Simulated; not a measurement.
# SiO2: from a guess to a relaxed structure

Aim: relax a trial structure of SiO2 and see where it ends.

Method: DFT PBE+D3(BJ), scalar-relativistic, plane waves, PAW.

**1. The system as given**

It takes space group C2/m (No. 12, monoclinic). Conventional cell: a = 4.565 Å, b = 2.789 Å, c = 21.000 Å, α = 90.00°, β = 90.00°, γ = 90.00°. Si (site symmetry m) has 6 O at 1.75 to 1.94 Å as nearest neighbours. O (site symmetry m) has 3 Si at 1.75 to 1.94 Å as nearest neighbours.

Coordinates:

```xyz
6
Lattice="2.6749 0.0000 0.0000 -1.2206 2.3802 0.0000 0.0000 0.0000 21.0000" Properties=species:S:1:pos:R:3 pbc="T T F"
Si    0.7272    1.1901    8.1696
Si    0.7272    1.1901   12.8304
O    -0.4825    1.9292    9.1950
O     1.9369    0.4510    7.1442
O    -0.4825    1.9292   13.8558
O     1.9369    0.4510   11.8050
```

Recipe of the guess: sheets of the MnO2 type as a bilayer. The dimensions are guesses.

Only a and b are periodic; c spans vacuum, so the box's volume, pressure and space group aren't properties of the sheet.

**2. A first look at the guess**

input.yaml

```yaml
crystal:
  lattice:
    - [2.6749108, 0.0, 0.0]
    - [-1.22058301, 2.38019452, 0.0]
    - [0.0, 0.0, 21.0]
  atoms:
    - { symbol: Si, position: [0.5, 0.5, 0.38902883] }
    - { symbol: Si, position: [0.5, 0.5, 0.61097117] }
    - { symbol: O, position: [0.18946059, 0.81053941, 0.43785714] }
    - { symbol: O, position: [0.81053941, 0.18946059, 0.34020051] }
    - { symbol: O, position: [0.18946059, 0.81053941, 0.65979949] }
    - { symbol: O, position: [0.81053941, 0.18946059, 0.56214286] }
  periodic: [true, true, false]
basis:
  ecutwfc: 420
kpoints:
  mp_grid: { grid: [8, 8, 1] }
hamiltonian:
  xc: pbe
  dispersion: d3bj
scf:
  occupations: { method: gaussian, width: 0.1 }
  lower_state_search: "off"
output:
  forces: true
  stress: true
  eigenvalues: true
```

On the command line:

```console
dft run input.yaml --threads 1 --pin off --max-ram 2560MiB --backend cpu --events-out ev --progress --plain --runs-dir out
```

Further runs follow: coarse relaxation; final relaxation.

Before running it: what results should come out? Wanted: relaxed cell; area; thickness between outermost nuclei; energy over the elements; gap on the mesh.

The runs gave:

| quantity | value |
| --- | --- |
| symmetry at the end (tolerance 0.02 Å) | layer group p-3m1 (No. 72) |
| relaxed cell | a = 2.688 Å, b = 2.688 Å, γ = 120.0° |
| area | 1.04 Å²/atom |
| thickness between outermost nuclei | 6.47 Å |
| energy over the elements (uncorrected; H, N, O, F and Cl as molecules) | -2.51 eV/atom |
| gap on the mesh | 6.45 eV |

The symmetry goes from layer group c2/m11 (No. 18) to layer group p-3m1 (No. 72), and the area per atom shrinks by 1.7 % from the first guess. A negative formation energy is needed for stability but isn't enough; other structures and compounds were not set against it here. No finished test with a distortion of lower symmetry is shown, so the end may be a saddle point.

Wall-clock times with 6 atoms in the input, where recorded: PBE+D3(BJ) single point, 4.1 s; PBE+D3(BJ) cell relaxation (2 runs), 34 to 40 s each. They ran on one thread of AMD EPYC 9R45 (Zen 5). Each time covers all that its run computed. The hosts were shared with other jobs. The program was a development build.
